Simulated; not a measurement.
The calculation used DFT PBE, scalar-relativistic, plane waves, PAW. All cells share a 420 eV cutoff and Γ-centred k meshes spaced about 0.3 Å⁻¹ or finer (0.25 for metals, 2π included). No spin polarisation.

All energies are static (0 K, no zero-point motion).

Compare these two cells of HfGa₂, each relaxed at this level.

A.

```cif
data_structure
_symmetry_space_group_name_H-M 'P4/nmm:1'
_symmetry_Int_Tables_number 129
_cell_length_a 3.8957
_cell_length_b 3.8957
_cell_length_c 7.0557
_cell_angle_alpha 90.000
_cell_angle_beta 90.000
_cell_angle_gamma 90.000
_cell_volume 107.08
loop_
_atom_site_label
_atom_site_type_symbol
_atom_site_symmetry_multiplicity
_atom_site_Wyckoff_symbol
_atom_site_fract_x
_atom_site_fract_y
_atom_site_fract_z
_atom_site_occupancy
Hf1 Hf 2 c 0.50000 0.00000 0.66720 1
Ga1 Ga 2 a 0.00000 0.00000 0.00000 1
Ga2 Ga 2 c 0.50000 0.00000 0.28444 1
```

B.

```cif
data_structure
_symmetry_space_group_name_H-M 'Fd-3m:1'
_symmetry_Int_Tables_number 227
_cell_length_a 7.4321
_cell_length_b 7.4321
_cell_length_c 7.4321
_cell_angle_alpha 90.000
_cell_angle_beta 90.000
_cell_angle_gamma 90.000
_cell_volume 410.52
loop_
_atom_site_label
_atom_site_type_symbol
_atom_site_symmetry_multiplicity
_atom_site_Wyckoff_symbol
_atom_site_fract_x
_atom_site_fract_y
_atom_site_fract_z
_atom_site_occupancy
Hf1 Hf 8 b 0.00000 0.00000 0.50000 1
Ga1 Ga 16 c 0.12500 0.12500 0.12500 1
```

Question: Which is lower in energy, and by how much?

Answer: B is lower, by 28 meV/atom. A has the Cu2Sb type, space group P4/nmm (No. 129), 17.8 Å³/atom and no gap on its mesh; B has the cubic Laves (C15) type, space group Fd-3m (No. 227), 17.1 Å³/atom and no gap. Counting all near atoms (those within 1.25 times the shortest distance at each site; a plus sign parts nearer from farther groups; a slash parts the counts of unlike sites), A has Hf 9, Ga 9/12 and B has Hf 16, Ga 6+6. The denser one is the lower, and pressure would at first widen the difference. In A, Hf has 5 Ga at 2.70–2.78 Å, 4 Ga at 3.05 Å and 4 Hf at 3.63 Å; around Ga on a site of symmetry -4m2 lie 8 Ga at 2.75–2.80 Å and 4 Hf at 3.05 Å; Ga on a site of symmetry 4mm has 5 Hf at 2.70–2.78 Å and 4 Ga at 2.80 Å. In B, Hf has 12 Ga at 3.08 Å and 4 Hf at 3.22 Å; around Ga lie 6 Ga at 2.63 Å and 6 Hf at 3.08 Å. Both come from trial cells of a structure search. The part of the Crystallography Open Database at hand lists HfGa2 in space group No. 141, which no cell shown has.

For metals, differences of a few meV/atom aren't resolved. These runs have no spin–orbit coupling, which can matter for Hf. The zero gap of Fd-3m may come from the functional, which often closes small gaps, or the cell may be a true semimetal. Cells relaxed within their symmetry can be saddle points.

Wall times, where recorded: PBE cell relaxation (2 runs, 6 atoms), 42 s to 3 min each on one thread; PBE phonon run, 8.5 min on 3 threads. They ran on Arm Neoverse V2. Launch command of the longest: `dft run input.yaml --threads 3 --pin off --max-ram 7680MiB --backend cpu --events-out ev --progress --plain --runs-dir out`. The times give a sense of scale, and aren't a controlled comparison. The hosts were shared, and the program was a development build.
